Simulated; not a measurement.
This trial cell of Al₃N was written down by chemical analogy (P3m1, No. 156). Its size is a guess.

```xyz
8
Lattice="3.0000 0.0000 0.0000 -1.5000 2.5981 0.0000 0.0000 0.0000 13.9600" Properties=species:S:1:pos:R:3 pbc="T T T"
Al    0.0000    1.7321    2.5268
Al    0.0000    0.0000    0.0000
Al    0.0000    0.0000    5.0535
Al    0.0000    1.7321    7.2732
Al    1.5000    0.8660    9.5068
Al    0.0000    1.7321   11.7264
N     0.0000    0.0000    3.0991
N     0.0000    1.7321    0.6003
```

Method: DFT PBE, scalar-relativistic, plane waves, PAW. Cutoff 420 eV, Gaussian smearing, Γ-centred meshes. Cell and atoms relax first on a coarse mesh, the cell is then made exact in the group found at 0.06 to 0.08 Å, and last on a converged mesh; the steps can't lower the symmetry of their start. No spin polarisation.

A guess keeps its type if space group and coordination stay and the shape of the cell changes little (axis ratios within about 15 %, angles within 6°); the volume may change.

Question: Will the relaxed cell still be of the starting type?

Answer: It keeps its type. The symmetry stays P3m1 (No. 156). The volume per atom grows by 5.0 %, from 13.6 to 14.3 Å³. The shortest distance goes from 1.82 Å (Al–N) to 1.86 Å (Al–N). The ratio c/a of the conventional cell changes by a factor of 1.01. Counting neighbours within 15 % of an atom's shortest distance, the start has Al 1/3/4/12/13, N 4 and the end Al 1/3/4/12/13, N 4.

The last run used a 12×12×2 mesh (in the run's order of axes) for its 8-atom cell and Gaussian smearing of 0.10 eV. A later test with randomly moved atoms led to a structure 9 meV/atom lower, so this end is a saddle point or a shallow minimum.

In counts of neighbours, a slash parts the counts of unlike sites.

Wall times with 8 atoms in the input, where recorded: PBE single point (2 runs), 16 to 17 s each; PBE cell relaxation (2 runs), 21 to 56 s each. They ran on one thread of Intel Xeon at 2.7 GHz. Launch command: `dft run input.yaml --threads 1 --pin off --max-ram 2560MiB --backend cpu --events-out ev --progress --plain --runs-dir out`. The times give a sense of scale, and aren't a controlled comparison. The hosts were shared with other jobs. The program was a development build.
